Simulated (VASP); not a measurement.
**A slab model of the (0 0 1) face of TaSi2**

Wanted: how the (0 0 1) face of TaSi2 relaxes, and what it costs to take an electron out. The start is a cell from a database of measured crystal structures.

Program: VASP 6.6.1. Level of theory: PBE; plane waves and PAW (Ta_pv, Si). Results are calculated unless marked as measured.

The database entry behind the starting cell has ideal inner coordinates that were not refined, so it need not match the best structure at ambient conditions.

### Step 1. The structure

It takes space group P6_222 (No. 180, hexagonal). Conventional cell: a = 4.780 Å, b = 4.780 Å, c = 6.564 Å, α = 90.00°, β = 90.00°, γ = 120.00°. Nearest to Ta lie 10 Si at 2.59 to 2.76 Å. Nearest to Si lie 5 Si at 2.59 to 2.76 Å and 5 Ta at 2.59 to 2.76 Å. Farther neighbours are not listed.

Structure file:

```
Ta Si
1.0
     4.78000    0.00000    0.00000
    -2.39000    4.13960    0.00000
     0.00000    0.00000    6.56400
Ta Si
3 6
Cartesian
  -1.1950 2.0698 1.0940
  1.1950 2.0698 5.4700
  2.3900 0.0000 3.2820
  1.1949 0.6899 1.0940
  -1.1951 3.4497 5.4700
  2.3900 2.7599 3.2820
  1.1951 3.4497 1.0940
  3.5851 0.6899 5.4700
  0.0000 1.3797 3.2820
```

### Step 2. The bulk reference

The surface energy counts from the bulk crystal, run with the slab's cutoff and functional on a dense mesh.

INCAR

```
SYSTEM = TaSi2
PREC = Normal
ENCUT = 300
EDIFF = 1E-05
NELM = 120
ISMEAR = 0
SIGMA = 0.1
LREAL = .FALSE.
ALGO = Fast
GGA = PE
NBANDS = 37
LASPH = .TRUE.
LORBIT = 11
LWAVE = .FALSE.
LCHARG = .FALSE.
KPAR = 2
```

POSCAR

```
TaSi2
1.0
    4.7800000000      0.0000000000      0.0000000000
   -2.3900000000      4.1396014301      0.0000000000
    0.0000000000      0.0000000000      6.5640000000
Ta Si
3 6
Direct
    0.0000000000      0.5000000000      0.1666666667
    0.5000000000      0.5000000000      0.8333333333
    0.5000000000      0.0000000000      0.5000000000
    0.3333000000      0.1666500000      0.1666666667
    0.1666500000      0.8333500000      0.8333333333
    0.8333500000      0.6667000000      0.5000000000
    0.6667000000      0.8333500000      0.1666666667
    0.8333500000      0.1666500000      0.8333333333
    0.1666500000      0.3333000000      0.5000000000
```

KPOINTS

```
Automatic mesh
0
Gamma
8 8 5
0 0 0
```

Potentials, in the order of the species: Ta_pv and Si (PBE family, release 64).

The run is started by

```console
> mpirun -np 2 vasp_std
```

Output:

```text
[banner, memory and clock lines left out]
running    2 mpi-ranks, on    1 nodes
 distrk:  each k-point on    1 cores,    2 groups
 distr:  one band on    1 cores,    1 groups

 POSCAR found type information on POSCAR TaSi
 POSCAR found :  2 types and       9 ions
 LDA part: xc-table for (Slater+PW92), standard interpolation
 POSCAR, INCAR and KPOINTS ok, starting setup
 FFT: planning ... GRIDC
 FFT: planning ... GRID_SOFT
 FFT: planning ... GRID
 WAVECAR not read
 entering main loop
       N       E                     dE             d eps       ncg     rms          rms(c)
DAV:   1     0.285731074946E+03    0.28573E+03   -0.20725E+04  2332   0.952E+02
DAV:   2    -0.604244137358E+02   -0.34616E+03   -0.33817E+03  2597   0.287E+02
DAV:   3    -0.740592069109E+02   -0.13635E+02   -0.13433E+02  2792   0.538E+01
DAV:   4    -0.742991940232E+02   -0.23999E+00   -0.23786E+00  2835   0.708E+00
DAV:   5    -0.743027547658E+02   -0.35607E-02   -0.35560E-02  2773   0.845E-01    0.336E+01
RMM:   6    -0.721569358033E+02    0.21458E+01   -0.61674E+00  2610   0.999E+00    0.164E+01
RMM:   7    -0.721598987433E+02   -0.29629E-02   -0.37840E+00  2722   0.681E+00    0.237E+00
RMM:   8    -0.720560189936E+02    0.10388E+00   -0.60970E-01  2439   0.328E+00    0.146E+00
RMM:   9    -0.720477896202E+02    0.82294E-02   -0.71684E-02  2681   0.139E+00    0.440E-01
RMM:  10    -0.720493626027E+02   -0.15730E-02   -0.16502E-02  2977   0.411E-01    0.219E-01
RMM:  11    -0.720493275939E+02    0.35009E-04   -0.16271E-02  2720   0.455E-01    0.146E-01
RMM:  12    -0.720484207854E+02    0.90681E-03   -0.26925E-03  2631   0.260E-01    0.560E-02
RMM:  13    -0.720484510250E+02   -0.30240E-04   -0.37354E-04  2531   0.650E-02    0.273E-02
RMM:  14    -0.720484610895E+02   -0.10065E-04   -0.63382E-05  2281   0.329E-02    0.307E-02
RMM:  15    -0.720484592320E+02    0.18574E-05   -0.28129E-05  1997   0.187E-02
   1 F= -.72048459E+02 E0= -.72039198E+02  d E =-.185227E-01
```

Run time: 17 s. Hardware: 2 MPI ranks of AMD EPYC 7R43, shared host; peak memory 0.26 GiB; 34 s of CPU time.

The logs omit lines about the potential files and the build; timing stands in the text.

OUTCAR, selected parts (step 2):

```text
ion  position               nearest neighbor table
   1  0.000  0.500  0.167-   6 2.59   9 2.59   8 2.59   5 2.59   4 2.76   7 2.76   4 2.76   7 2.76
                             7 2.76   4 2.76   3 3.24   3 3.24   2 3.24   2 3.24
   2  0.500  0.500  0.833-   6 2.59   9 2.59   7 2.59   4 2.59   5 2.76   8 2.76   5 2.76   8 2.76
                             8 2.76   5 2.76   3 3.24   3 3.24   1 3.24   1 3.24
   3  0.500  0.000  0.500-   4 2.59   7 2.59   5 2.59   8 2.59   9 2.76   6 2.76   9 2.76   6 2.76
                             9 2.76   6 2.76   2 3.24   1 3.24   2 3.24   1 3.24
   4  0.333  0.167  0.167-   9 2.59   5 2.59   3 2.59   2 2.59   7 2.76   1 2.76   1 2.76   1 2.76
                             7 2.76   7 2.76
   5  0.167  0.833  0.833-   6 2.59   4 2.59   3 2.59   1 2.59   8 2.76   2 2.76   2 2.76   2 2.76
                             8 2.76   8 2.76
   6  0.833  0.667  0.500-   5 2.59   7 2.59   1 2.59   2 2.59   9 2.76   3 2.76   3 2.76   3 2.76
                             9 2.76   9 2.76
   7  0.667  0.833  0.167-   6 2.59   8 2.59   3 2.59   2 2.59   4 2.76   1 2.76   1 2.76   1 2.76
                             4 2.76   4 2.76
   8  0.833  0.167  0.833-   9 2.59   7 2.59   3 2.59   1 2.59   5 2.76   2 2.76   2 2.76   2 2.76
                             5 2.76   5 2.76
   9  0.167  0.333  0.500-   8 2.59   4 2.59   1 2.59   2 2.59   6 2.76   3 2.76   3 2.76   3 2.76
                             6 2.76   6 2.76

  LATTYP: Found a hexagonal cell.
 ALAT       =     4.7800000000
 C/A-ratio  =     1.3732217573

 Subroutine GETGRP returns: Found 12 space group operations
 (whereof  4 operations were pure point group operations)

The static configuration has the point symmetry D_2 .
 The point group associated with its full space group is D_6 .

 Found     30 irreducible k-points:

   k-points           NKPTS =     30   k-points in BZ     NKDIM =     30   number of bands    NBANDS=     37

   dimension x,y,z NGX =    20 NGY =   20 NGZ =   28
   dimension x,y,z NGXF=    40 NGYF=   40 NGZF=   56

   ENCUT  =  300.0 eV  22.05 Ry    4.70 a.u.   6.75  6.75  9.27*2*pi/ulx,y,z

   NELECT =      57.0000    total number of electrons

 k-points in reciprocal lattice and weights: Automatic mesh
   0.00000000  0.00000000  0.00000000       0.003
   0.12500000 -0.00000000  0.00000000       0.019
   0.25000000 -0.00000000  0.00000000       0.019
   0.37500000 -0.00000000  0.00000000       0.019
   0.50000000 -0.00000000  0.00000000       0.009
   0.12500000  0.12500000  0.00000000       0.019
   0.25000000  0.12500000  0.00000000       0.038
   0.37500000  0.12500000  0.00000000       0.038
   0.25000000  0.25000000  0.00000000       0.019
[...]
0.25000000  0.25000000  0.40000000       0.038
   0.37500000  0.25000000  0.40000000       0.038

 average (electrostatic) potential at core
       1 -33.1546       2 -33.1546       3 -33.1546       4 -80.2249       5 -80.2249
       6 -80.2249       7 -80.2249       8 -80.2249       9 -80.2249

 E-fermi :   9.4103

 k-point     1 :       0.0000    0.0000    0.0000
  band No.  band energies     occupation
    ...
     25       6.8878      2.00000
     26       7.1295      2.00000
     27       7.1295      2.00000
     28       7.1493      2.00000
     29       7.6062      2.00000
     30       9.9609      0.00000
     31      12.5345      0.00000
     32      12.5349      0.00000
     33      12.8387      0.00000
     34      12.9202      0.00000
    ...

 k-point     2 :       0.1250   -0.0000    0.0000
  band No.  band energies     occupation
    ...
     25       7.0304      2.00000
     26       7.1804      2.00000
     27       7.2913      2.00000
     28       7.5487      2.00000
     29       7.5558      2.00000
     30      10.0062      0.00000
     31      11.9050      0.00000
     32      12.2013      0.00000
     33      12.5047      0.00000
     34      12.8516      0.00000
    ...

 k-point     3 :       0.2500   -0.0000    0.0000
  band No.  band energies     occupation
    ...
     25       7.3026      2.00000
     26       7.4699      2.00000
     27       7.4992      2.00000
     28       7.9149      2.00000
     29       8.0688      2.00000
     30       9.6578      0.00046
     31      11.2948      0.00000
     32      11.7146      0.00000
     33      12.0851      0.00000
     34      12.2790      0.00000
    ...

  Total        2.0553268      2.0553268      3.7070463     -0.0000000      0.0000000      0.0000000
  in kB       25.3534149     25.3534149     45.7281467     -0.0000000      0.0000000      0.0000000
  external PRESSURE =      32.1449922 kB  Pullay stress =       0.0000000 kB

  energy-cutoff  :      300.00
  volume of cell :      129.88
      direct lattice vectors                 reciprocal lattice vectors
     4.780000000  0.000000000  0.000000000     0.209205021  0.120784575  0.000000000
    -2.390000000  4.139601430  0.000000000     0.000000000  0.241569150  0.000000000
     0.000000000  0.000000000  6.564000000     0.000000000  0.000000000  0.152346130

 POSITION                                       TOTAL-FORCE (eV/Angst)
 -----------------------------------------------------------------------------------
     -1.19500      2.06980      1.09400        -0.000000      0.000000      0.000000
      1.19500      2.06980      5.47000        -0.000000      0.000000     -0.000000
      2.39000      0.00000      3.28200        -0.000000      0.000000     -0.000000
      1.19488      0.68986      1.09400        -0.699389     -0.403792     -0.000000
     -1.19512      3.44974      5.47000        -0.699389      0.403792     -0.000000
      2.39000      2.75987      3.28200         0.000000      0.807585     -0.000000
      1.19512      3.44974      1.09400         0.699389      0.403792     -0.000000
      3.58512      0.68986      5.47000         0.699389     -0.403792     -0.000000
     -0.00000      1.37973      3.28200        -0.000000     -0.807585     -0.000000
 -----------------------------------------------------------------------------------
    total drift:                               -0.000000      0.000000      0.000001

  FREE ENERGIE OF THE ION-ELECTRON SYSTEM (eV)
  ---------------------------------------------------
  free  energy   TOTEN  =       -72.0484592320 eV

  energy  without entropy=      -72.0299365129  energy(sigma->0) =      -72.03919787

 total charge
# of ion       s       p       d       tot
------------------------------------------
    1        0.290   6.197   2.553   9.040
    2        0.290   6.197   2.553   9.040
    3        0.290   6.197   2.553   9.040
    4        0.757   0.886   0.000   1.642
    5        0.757   0.886   0.000   1.642
    6        0.757   0.886   0.000   1.642
    7        0.757   0.886   0.000   1.642
    8        0.757   0.886   0.000   1.642
    9        0.757   0.886   0.000   1.642
--------------------------------------------------
tot          5.409  23.906   7.658  36.972

[... 3 further parts left out ...]
```

This run has no spin polarisation. Its electron count is odd, so without a moment it is a metal by construction.

Numbers from this step:

```yaml
electronic_cycles: 15
electrons: 57
free_energy_toten: -72.0485 eV
energy_at_zero_smearing: -72.0392 eV
fermi_energy: 9.410 eV
labelled_metallic_from_the_levels_on_this_mesh: yes
```

Force by atom:

```csv
atom,x (eV/Å),y (eV/Å),z (eV/Å),size
Ta1,0.000,0.000,0.000,0.000
Ta2,0.000,0.000,0.000,0.000
Ta3,0.000,0.000,0.000,0.000
Si4,-0.699,-0.404,0.000,0.808
Si5,-0.699,0.404,0.000,0.808
Si6,0.000,0.808,0.000,0.808
Si7,0.699,0.404,0.000,0.808
Si8,0.699,-0.404,0.000,0.808
Si9,0.000,-0.808,0.000,0.808
```

The bulk cell was not relaxed and keeps forces of up to 0.81 eV/Å. A relaxed slab gains this strain too, so surface energies counted from it come out too low.

Energy at zero smearing: -72.03920 eV.

(Part 1 of 4 ends here.)

[Lines on the potential files, build, host, timing and source positions are cut from VASP's logs without a mark.]

[Logs are printed without paths, hosts, clocks, repeated set-up lines and the standing remarks that a program may print on its own settings, such as how far it seeks lower states.]

[Hosts, paths, dates, database ids (printed as entryN), source tags and the programs' standing remarks are cut or masked in the printed files.]

[In band tables of VASP the shares of atoms and orbitals are scaled to a sum of 1 inside the atoms' spheres.]

[Runs that stopped without an error message from VASP are left out.]
